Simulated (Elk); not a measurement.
# Turning relativity up and down in Pb (bcc type)

```
CELL_PARAMETERS angstrom
-1.99812 1.99812 1.99812
1.99812 -1.99812 1.99812
1.99812 1.99812 -1.99812
ATOMIC_POSITIONS crystal
Pb 0.00000 0.00000 0.00000
```

This is a prototype cell at a chosen volume, and whether it is the ground state is a separate question.

Level of theory: DFT with PBE, with spin–orbit coupling, in Elk 11.2.3 (with local patches); a Γ-centred 14×14×14 k mesh, Fermi–Dirac smearing of 0.082 eV, R·Kmax = 7.5, lmax = 8, sphere radii Pb 2.60 bohr, no spin polarisation. all-electron APW+lo with Dirac cores.

Elk adds spin–orbit coupling in a second variation, which leaves splittings of heavy p states low (gaps of thallium halides came out 0.2 eV above those of Dirac's equation). Elk's basis wasn't converged run by run.

The speed of light is multiplied by the factor in the first column at a fixed cell: 100 is the non-relativistic limit, and factors under 1 make relativity stronger than in nature. Core levels are depths below the Fermi level (valence top where gapped); d and s states are counted within 12 eV under the Fermi level.

```
c/c0  N(EF), interpolated DOS (states/eV/atom)  Pb 5s (eV)  Pb 5p splitting (eV)  filled s in the sphere (e)  sphere electrons − Z, Pb
 0.8                                      0.52       166.0                 43.26                           ?                    -1.941
   1                                      0.66       139.4                 22.34                        1.37                    -2.138
1.15                                      0.66       130.7                 15.60                        1.28                    -2.220
 100                                      0.64       110.1                  0.00                        1.03                    -2.445
```

Question: Fill in "filled s in the sphere (e)" for the row "0.8".

Answer: 1.42.

Time and hardware: 4 timed runs behind this needed 66 to 70 s of wall time each, on one thread of Arm Neoverse V1. Launch command: `OMP_NUM_THREADS=1 elk`. The hosts were shared, so the times are rough.
